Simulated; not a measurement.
Reading a calculation: GdP in the rocksalt structure

Level of theory: DFT, PBE, scalar-relativistic, collinear spin; plane waves to 420 eV with PAW datasets, 10×10×10 k-mesh, Gaussian smearing of 0.05 eV; PAW files: the program's generated set soft_2.

The cell was built from a prototype; rock salt is the usual structure of such lanthanide and actinide compounds.

The relaxed structure (symmetry read at 0.01 Å). It takes space group Fm-3m (No. 225, cubic). Conventional cell: a = 5.733 Å, b = 5.733 Å, c = 5.733 Å, α = 90.00°, β = 90.00°, γ = 90.00°. Around Gd (site symmetry m-3m) lie 6 P at 2.87 Å. P (site symmetry m-3m) is surrounded by 6 Gd at 2.87 Å. (Shells end 15 % past the nearest neighbour.)

Task: Should it be a metal or an insulator?

Result: Formal charges Gd³⁺, P³⁻ leave Gd³⁺ with an open 4f⁷ shell. The run still finds no gap: within 0.1 eV of the Fermi level the projected states are 51 % Gd 5d, 45 % P 3p.

Task: What moment should the f shell carry?

Result: Hund's first rule gives Gd³⁺ with 7 f electrons 7 unpaired spins, a spin moment of 7 μB; the run has 6.93 μB on Gd (atomic spheres) and 7.11 f electrons on orthogonalised orbitals. The moment is close to the ion's, so in this run the shell is localised and nearly fully polarised.

Task: How ionic is it?

Result: Bader charges against formal ones: Gd +1.63 (+3), P −1.63 (−3). The cations give up 54 % of the formal charge; Bader charges stay under formal ones because the anions' density reaches into the cations' basins, the more so the higher the formal charge and the softer the anion.

Task: How stiff is it, in energy terms?

Result: B0·V0 = 79.2 GPa × 23.55 Å³ = 11.64 eV/atom sets the scale: near the minimum ΔE ≈ ½ B0 V0 x², with x = V/V0 − 1, and a pressure of 0.8 GPa squeezes the volume by about 1 %. At the ends of the curve: x = −5.5 % predicts 17.6 meV/atom and the run gives 19.3; x = +10.0 % predicts 58.3 meV/atom and the run gives 49.8. The lopsidedness is anharmonic: atoms resist being pushed together more than being pulled apart.

All results together:

| Item | Value |
| --- | --- |
| Volume | 23.55 Å³/atom |
| Band gap | zero (metallic) |
| Density of states at the Fermi level | 0.07 states/(eV·atom) (so small a value isn't resolved on this mesh) |
| Magnetic state | ferromagnetic |
| Site spin moments | Gd 6.93; P -0.07 μB |
| Spin moment of the cell | 6.98 μB |
| Bader charges | Gd 1.63; P -1.63 e |
| f electrons (orthogonalised atomic orbitals) | Gd 7.11 |
| Formation energy from the elements (0 K, uncorrected) | -1.63 eV/atom |
| Bulk modulus (Birch–Murnaghan) | 79 GPa |
| Pressure derivative B0′ | 3.9 |

Without a U the 4f levels of Gd lie too near the Fermi level, so their share of the states there, and what hangs on it, is overstated. These numbers lack spin–orbit coupling. Site moments are of spin, integrated over atomic spheres.

Run times: 8 of the runs behind this (inputs of 2 atoms) took 3 to 10 s of wall time each (median 3.2 s), on 2 threads of Intel Xeon Platinum 8488C (Sapphire Rapids). Launch command: `dft run input.yaml --threads 2 --pin off --max-ram 2662MiB --backend cpu --events-out ev --progress --plain --runs-dir out`. The hosts were shared, so the times are rough. The program was a development build.
